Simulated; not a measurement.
SiGe, ordered on the diamond lattice (Pmma) with 4 atoms a cell, relaxed with r2SCAN, was run under altered settings. All numbers are computed, without spin polarisation but where a row says otherwise.

```
Si Ge
1.0
     3.92528    0.00000    0.00000
     0.00000    3.93059    0.00000
     0.00000    0.00000    5.53686
Si Ge
2 2
Direct
  0.75000 0.00000 0.87999
  0.25000 0.00000 0.12001
  0.25000 0.50000 0.36938
  0.75000 0.50000 0.63062
```

The base run's other keys:
```yaml
kpoints:
  mp_grid: { grid: [4, 4, 2] }
hamiltonian:
  xc: hse06
scf:
  occupations: { method: fixed }
  n_extra_bands: 5
```

It takes 17 iterations with 1691 plane waves at 420 eV and 18 k points, and leaves a mean stress of +0.32 GPa. The gap over this mesh is 0.966 eV. It ran on 4 threads of AMD EPYC 7R43 64-Core Processor (Zen 3), with other jobs on the host.

Outcomes, with energy and stress as changes against the base:

| setting | outcome | ΔF (meV/atom) | Δ mean stress (GPa) | gap on the mesh (eV) | iterations | wall time |
| --- | --- | --- | --- | --- | --- | --- |
| PBE hybrid, exx coeff 0.3, omega 0.1 1/Å | converged | – | -0.6 | 1.423 | 21 | 21 s |
| PBE hybrid, exx coeff 0.05, omega 0.1 1/Å | converged | – | +1.5 | 0.554 | 13 | 15 s |
| kpoints.mp_grid.grid: [8, 8, 1] | converged | -56 | 0.0 | 0.998 | 17 | 31 s |

A dash marks a value that wasn't obtained or can't be compared. Stress is positive in compression. The base took 19 s. The base's mesh is coarse for a hybrid, so its own values aren't converged.

- PBE hybrid, exx coeff 0.3, omega 0.1 1/Å. That is 30 % exact exchange, screened with ω = 0.1 1/Å, against HSE06's 25 % screened at 0.208 1/Å. The mean stress moves by -0.6 GPa and the gap on the mesh by +0.457 eV (to 1.423). Totals of different functionals aren't comparable. The program warns that on this mesh the truncation of the exchange isn't bounded, so part of the change can be an error of the mesh.
- PBE hybrid, exx coeff 0.05, omega 0.1 1/Å. That is 5 % exact exchange, screened with ω = 0.1 1/Å, against HSE06's 25 % screened at 0.208 1/Å. The mean stress moves by +1.5 GPa and the gap on the mesh by -0.412 eV (to 0.554). Totals of different functionals aren't comparable. The program warns that on this mesh the truncation of the exchange isn't bounded, so part of the change can be an error of the mesh.
- kpoints.mp_grid.grid: [8, 8, 1]. The free energy moves by -56 meV an atom, the mean stress by 0.0 GPa (single components by up to 6.0) and the gap on the mesh by +0.032 eV (to 0.998). The mesh is too coarse.

Spin-orbit coupling is left out.

The stress of a hybrid is loosely converged in these runs.

The meshes of the hybrids are coarse, so their gaps aren't converged to the digits shown.
